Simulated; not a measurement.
All numbers below come from an electronic-structure code, DFT PBE, scalar-relativistic, plane waves, PAW. All cells share a 420 eV cutoff and Γ-centred k meshes spaced at most about 0.3 Å⁻¹ (about 0.25 or finer for metals, 2π included). No spin polarisation.

These are static total energies at zero pressure.

Compare these two cells of Ag3Sb2, each relaxed at this level.

A.

```cif
data_structure
_symmetry_space_group_name_H-M 'Pnnm'
_symmetry_Int_Tables_number 58
_cell_length_a 6.4499
_cell_length_b 7.3179
_cell_length_c 4.9522
_cell_angle_alpha 90.000
_cell_angle_beta 90.000
_cell_angle_gamma 90.000
_cell_volume 233.74
loop_
_atom_site_label
_atom_site_type_symbol
_atom_site_symmetry_multiplicity
_atom_site_Wyckoff_symbol
_atom_site_fract_x
_atom_site_fract_y
_atom_site_fract_z
_atom_site_occupancy
Ag1 Ag 4 g 0.57526 0.31667 0.00000 1
Ag2 Ag 2 c 0.00000 0.50000 0.00000 1
Sb1 Sb 4 g 0.24179 0.03316 0.00000 1
```

B.

```cif
data_structure
_symmetry_space_group_name_H-M 'P4mm'
_symmetry_Int_Tables_number 99
_cell_length_a 4.2053
_cell_length_b 4.2053
_cell_length_c 6.6951
_cell_angle_alpha 90.000
_cell_angle_beta 90.000
_cell_angle_gamma 90.000
_cell_volume 118.40
loop_
_atom_site_label
_atom_site_type_symbol
_atom_site_symmetry_multiplicity
_atom_site_Wyckoff_symbol
_atom_site_fract_x
_atom_site_fract_y
_atom_site_fract_z
_atom_site_occupancy
Ag1 Ag 2 c 0.50000 0.00000 0.98282 1
Ag2 Ag 1 a 0.00000 0.00000 0.28638 1
Sb1 Sb 1 a 0.00000 0.00000 0.70031 1
Sb2 Sb 1 b 0.50000 0.50000 0.31767 1
```

Question: Which form is favoured at zero pressure, and by what margin per atom?

Answer: B is lower, by 58 meV/atom. A has space group Pnnm (No. 58), 23.4 Å³/atom and no gap on its mesh; B has space group P4mm (No. 99), 23.7 Å³/atom and no gap. Counting Sb atoms around Ag (those within 1.25 times the shortest such distance or 1.15 times the sum of covalent radii; a slash parts the counts of unlike sites), A has Ag 4 and B has Ag 4/5. Even the lower one lies +0.12 eV/atom against the reference forms of the elements (uncorrected), so neither is stable at this level. Both come from invented guesses. The lowest form computed isn't among them: it has space group C2/m (No. 12), 24.0 Å³/atom and lies 24 meV/atom below the best shown.

These runs have no spin–orbit coupling, which can matter for Sb. Cells relaxed within their symmetry can be saddle points. Some types were kept out of the candidates beforehand, so the set may lack a known form.
